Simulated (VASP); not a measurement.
# KF: kinetic-energy density

KF, Fm-3m (no. 225), 2 atoms in the cell. PBE; PAW potentials K_sv, F (PBE set).

## Input

INCAR:
```
SYSTEM = KF
  PREC = Accurate
  ENCUT = 520
  EDIFF = 1E-7
  ISMEAR = 0
  SIGMA = 0.02
  LREAL = .False.
  LASPH = .True.
  ALGO = Normal
  NELM = 100
  ISIF = 2
  LWAVE = .False.
  LCHARG = .True.
  LTAU = .True.
```

KPOINTS:
```
k-points
0
Gamma
  7 7 7
```

POSCAR:
```
KF
1.0
    0.0000000000      2.6718500000      2.6718500000
    2.6718500000      0.0000000000      2.6718500000
    2.6718500000      2.6718500000      0.0000000000
K F
1 1
Direct
    0.0000000000      0.0000000000      0.0000000000
    0.5000000000      0.5000000000      0.5000000000
```

Commands:
```
cat potpaw_PBE.64/K_sv/POTCAR potpaw_PBE.64/F/POTCAR > POTCAR
mpirun -np 1 vasp_std > vasp.out
```

## Result

- Kinetic energy of the pseudo orbitals (eV): 424.60

VASP 6.6.1 took 5.8 s on 1 core (Intel Xeon 6975P-C (Granite Rapids)), a shared host.
